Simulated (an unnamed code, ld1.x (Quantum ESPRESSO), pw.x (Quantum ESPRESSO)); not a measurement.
## From atom to crystal: PAW potential for tantalum

- Element: tantalum
- Generator: ld1.x (Quantum ESPRESSO) 7.5
- Type: PAW
- Functional: LDA (PW92)
- Relativity: scalar-relativistic
- Frozen core: [Kr] 4d10 4f14
- Valence charge: 13
- Reference configuration: 5s2 5p6 5d3 6s1.75 6p0 (charge +0.25)
- Partial waves: 5s (bound): rcut 1.40, rcutus 1.75 bohr; 6s (bound): rcut 1.40, rcutus 1.75 bohr; 5p (bound): rcut 1.70, rcutus 2.10 bohr; 6p (bound, empty): rcut 1.70, rcutus 2.10 bohr; 5d (bound): rcut 2.25, rcutus 2.80 bohr; 5d channel at 0.8 Ry: rcut 2.25, rcutus 2.80 bohr
- Local potential: all-electron potential smoothed inside 1.90 bohr (lloc = -1)
- Core correction: none
- Augmentation charge: BESSEL, radius 1.60 bohr

Atomic tests: configuration tests: test run stopped at test 2 of 9 (negative rho); lowest eigenvalue of the overlap operator: -101.78 (d channel); it is negative, so in a basis up to 400 Ry S is not positive definite.

Crystal test: diamond Ta in pw.x 7.5, no spin, 8³ k-points, Fermi–Dirac smearing 0.01 Ry, cutoffs 40/320 Ry. The lattice is a test structure that the element need not adopt, and mesh and smearing are coarse.

pw.x input:

```
&control
  calculation='scf', prefix='x', pseudo_dir='./', outdir='./tmp', tstress=.true., disk_io='low'
/
&system
  ibrav=0, nat=2, ntyp=1, ecutwfc=40, ecutrho=320, nbnd=22,
  occupations='smearing', smearing='fd', degauss=0.01
/
&electrons
  conv_thr=1e-09, mixing_beta=0.4, electron_maxstep=70
/
ATOMIC_SPECIES
Ta 1.0 Ta.UPF
CELL_PARAMETERS angstrom
  0.00000000 2.96772816 2.96772816
  2.96772816 0.00000000 2.96772816
  2.96772816 2.96772816 0.00000000
ATOMIC_POSITIONS crystal
Ta 0.0000 0.0000 0.0000
Ta 0.2500 0.2500 0.2500
K_POINTS automatic
8 8 8 0 0 0
```

```bash
pw.x < Ta.scf.in > Ta.scf.out
```

Task: How does the run end?

Result: Failed (cdiaghg: S matrix not positive definite). The atomic test gives a lowest overlap eigenvalue of -101.78 in the d channel. The largest radius (2.80 bohr) exceeds half the bond length (2.43 bohr), so the spheres overlap, which is one possible source of error among others. The ghost test of this file was not conclusive. Its overlap operator is not positive definite. Atomic configuration tests: test run stopped at test 2 of 9 (negative rho). The log shows:

```
Message from routine setup:
     using ibrav=0 with symmetry is DISCOURAGED, use correct ibrav instead
     lattice parameter (alat)  =       7.9312  a.u.
     unit-cell volume          =     352.7759 (a.u.)^3
     number of electrons       =        26.00
     number of Kohn-Sham states=           22
     kinetic-energy cutoff     =      40.0000  Ry
     charge density cutoff     =     320.0000  Ry
     scf convergence threshold =      1.0E-09
     Exchange-correlation= SLA  PW   NOGX NOGC
     number of k points=    29  Fermi-Dirac smearing, width (Ry)=  0.0100
     iteration #  1     ecut=    40.00 Ry     beta= 0.40
     Error in routine cdiaghg (67):
     S matrix not positive definite
```
